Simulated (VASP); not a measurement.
Crystal: LaH2.

```
La H
1.0
    -2.07905    2.07905    2.55064
     2.07905   -2.07905    2.55064
     2.07905    2.07905   -2.55064
La H
1 2
Cartesian
  0.0000 0.0000 0.0000
  0.0000 2.0790 1.2753
  2.0790 0.0000 1.2753
```

The cell comes from a database or a generator and needn't be the stable form of this composition.

- Program: VASP 6.6.1
- Task: relaxation of cell and atoms
- Functional: PBEsol
- Potentials or basis: VASP PAW PBE potentials, release 64 (La, H)
- Cutoff: 600 eV
- k mesh: 10 × 10 × 10
- Occupations: gaussian, width 0.05 eV
- Spin: no spin polarisation

At the start: pressure -1.2 GPa; volume 14.70 Å³/atom.

Problem. How do energy, volume and symmetry change on relaxing?

Solution. Over 11 steps the energy falls by 22.2 meV/atom and the volume is 14.58 Å³/atom (-0.8 %); space group Fm-3m (No. 225, to 0.05 Å).

Step by step:
| step | energy change (eV) | largest force (eV/Å) | pressure (GPa) | volume (Å³) |
| --- | --- | --- | --- | --- |
| 1 | 0.0000 | 0.0000 | -1.19 | 44.10 |
| 2 | -0.0236 | 0.0000 | 0.09 | 43.40 |
| 3 | -0.0385 | 0.0000 | 2.03 | 42.35 |
| 4 | -0.0570 | 0.0000 | 0.76 | 43.20 |
| 5 | -0.0593 | 0.0000 | -1.77 | 44.97 |
| 6 | -0.0645 | 0.0000 | -0.61 | 44.14 |
| 7 | -0.0645 | 0.0000 | -0.68 | 44.18 |
| 8 | -0.0665 | 0.0000 | -0.24 | 43.90 |
| 9 | -0.0667 | 0.0000 | -0.11 | 43.81 |
| 10 | -0.0667 | 0.0000 | -0.10 | 43.80 |
| 11 | -0.0667 | 0.0000 | 0.01 | 43.74 |

Final structure:
```yaml
crystal:
  lattice:
    - [-1.97817, 1.97817, 2.79410]
    - [1.97817, -1.97817, 2.79410]
    - [1.97817, 1.97817, -2.79410]
  atoms:
    - { symbol: La, position: [0.00000, 0.00000, 0.00000] }
    - { symbol: H, position: [0.75000, 0.25000, 0.50000] }
    - { symbol: H, position: [0.25000, 0.75000, 0.50000] }
```

Caveat: the PAW data sets were made with another functional, which shifts forces and pressure a little.

The PBEsol cell relaxation behind this (3 atoms in its input) needed 3.6 min on one MPI rank of Intel Xeon Platinum 8488C (Sapphire Rapids). Command: `mpirun -np 1 vasp_std > vasp.out`. The host was shared with other jobs.
